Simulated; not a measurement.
Wurtzite CdO, 4 atoms and 52 valence electrons in a cell of about 65 Å³, was run 11 times, each time on 4 threads of Intel(R) Xeon(R) Platinum 8488C (Sapphire Rapids) (shared host). The times are single readings and vary with the host's load.

```json
{"run": "relaxation, PBE", "k mesh": "12×12×4", "irreducible k": "57", "cutoff (eV)": "420", "plane waves": "1303", "bands": "32", "SCF iterations": "86", "wall time": "17 s", "peak host memory (GiB)": "0.46"}
{"run": "relaxation, r2SCAN", "k mesh": "12×12×4", "irreducible k": "57", "cutoff (eV)": "500", "plane waves": "1701", "bands": "32", "SCF iterations": "40", "wall time": "?", "peak host memory (GiB)": "?"}
{"run": "bands, PBE", "k mesh": "12×12×4", "irreducible k": "57", "cutoff (eV)": "420", "plane waves": "1255", "bands": "31", "SCF iterations": "7", "wall time": "?", "peak host memory (GiB)": "?"}
{"run": "single point, r2SCAN", "k mesh": "12×12×4", "irreducible k": "57", "cutoff (eV)": "500", "plane waves": "1701", "bands": "31", "SCF iterations": "7", "wall time": "4.2 s", "peak host memory (GiB)": "0.56"}
{"run": "single point, HSE06", "k mesh": "6×6×4", "irreducible k": "21", "cutoff (eV)": "420", "plane waves": "1255", "bands": "31", "SCF iterations": "18", "wall time": "?", "peak host memory (GiB)": "?"}
{"run": "single point, PBE+SOC", "k mesh": "12×12×4", "irreducible k": "57", "cutoff (eV)": "420", "plane waves": "1255", "bands": "62", "SCF iterations": "10", "wall time": "11 s", "peak host memory (GiB)": "0.85"}
{"run": "single point, LDA", "k mesh": "12×12×4", "irreducible k": "57", "cutoff (eV)": "420", "plane waves": "1255", "bands": "31", "SCF iterations": "7", "wall time": "2.2 s", "peak host memory (GiB)": "0.43"}
{"run": "relaxation, PBEsol", "k mesh": "12×12×4", "irreducible k": "57", "cutoff (eV)": "420", "plane waves": "1243", "bands": "32", "SCF iterations": "40", "wall time": "10 s", "peak host memory (GiB)": "0.47"}
{"run": "relaxation, LDA", "k mesh": "12×12×4", "irreducible k": "57", "cutoff (eV)": "420", "plane waves": "1177", "bands": "32", "SCF iterations": "46", "wall time": "10 s", "peak host memory (GiB)": "0.45"}
{"run": "single point, HSE06+SOC", "k mesh": "6×6×4", "irreducible k": "21", "cutoff (eV)": "420", "plane waves": "1255", "bands": "62", "SCF iterations": "23", "wall time": "?", "peak host memory (GiB)": "?"}
{"run": "relaxation, HSE06", "k mesh": "6×6×4", "irreducible k": "21", "cutoff (eV)": "420", "plane waves": "1243", "bands": "32", "SCF iterations": "121", "wall time": "?", "peak host memory (GiB)": "?"}
```

(1) Estimate the missing times and memories.

## Answers

(1)
```
                    run  wall time  peak host memory (GiB)
    single point, HSE06       36 s                     1.7
             bands, PBE      3.1 s                    0.44
     relaxation, r2SCAN       18 s                    0.57
      relaxation, HSE06    2.2 min                     1.8
single point, HSE06+SOC    2.7 min                     3.7
```

Only the levels marked +SOC include spin-orbit coupling.
